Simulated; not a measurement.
# LiSb₃: from a trial structure to a relaxed crystal

These are results of an electronic-structure code, DFT PBE, scalar-relativistic, plane waves, PAW, not measurements. Cutoff 420 eV, Γ-centred k mesh, Gaussian smearing, no spin polarisation in the final step.

The start puts LiSb₃ on the anti-Na3As structure type (P6_3/mmc, No. 194), with Li in place of As, Sb in place of Na, at a guessed volume.

```
CELL_PARAMETERS angstrom
5.26565 0.00000 0.00000
-2.63283 4.56019 0.00000
0.00000 0.00000 9.19923
ATOMIC_POSITIONS crystal
Li 0.33333 0.66667 0.25000
Li 0.66667 0.33333 0.75000
Sb 0.00000 0.00000 0.25000
Sb 0.00000 0.00000 0.75000
Sb 0.33333 0.66667 0.58330
Sb 0.66667 0.33333 0.08330
Sb 0.33333 0.66667 0.91670
Sb 0.66667 0.33333 0.41670
```

Steps on the 12×12×4 mesh (8 atoms). 10 of 16 steps are shown, and the free energy counts from the last. Trial steps that were taken back and renewals of the plane-wave basis can be among the rows.

| step | ΔF (meV/atom) | V (Å³/atom) | P (GPa) | largest force component (eV/Å) |
| --- | --- | --- | --- | --- |
| 1 | 75.3 | 27.61 | -2.84 | 0.094 |
| 2 | 45.6 | 24.84 | 1.46 | 0.187 |
| 4 | 30.0 | 25.62 | -0.02 | 0.036 |
| 5 | 20.5 | 25.60 | 0.30 | 0.096 |
| 6 | 9.7 | 25.73 | 0.26 | 0.112 |
| 8 | 6.5 | 25.80 | 0.09 | 0.039 |
| 12 | 2.4 | 25.85 | 0.31 | 0.002 |
| 13 | 0.7 | 25.98 | 0.15 | 0.002 |
| 15 | 0.0 | 26.12 | 0.00 | 0.000 |
| 16 | 0.0 | 26.12 | 0.00 | 0.000 |

A final relaxation ran on a 12×12×4 mesh. The relaxed crystal, P6_3/mmc (No. 194):

```
Li Sb
1.0
     4.62442    0.00000    0.00000
    -2.31221    4.00486    0.00000
     0.00000    0.00000   11.28220
Li Sb
2 6
Direct
  0.33333 0.66667 0.25000
  0.66667 0.33333 0.75000
  0.00000 0.00000 0.25000
  0.00000 0.00000 0.75000
  0.33333 0.66667 0.57268
  0.66667 0.33333 0.07268
  0.33333 0.66667 0.92732
  0.66667 0.33333 0.42732
```

```yaml
Volume_per_atom: 26.12 Å³
Density: 5.92 g/cm³
Energy_over_the_elements: -0.04 eV/atom
Gap_on_the_12×12×4_mesh: 0 eV (a metal)
```

Energies over the elements count from the elements' standard structures at the same level, with no empirical corrections.

The final run used a 12×12×4 mesh on its 8-atom cell and 0.10 eV smearing. The k mesh leaves about 4 meV/atom of noise in metals. Spin–orbit coupling is left out.

A structure relaxed within its symmetry needn't be a true minimum.

Cost: 2 runs of about 13 core-minutes in all, on Intel Xeon Platinum 8259CL (Skylake/Cascade Lake) (shared hosts).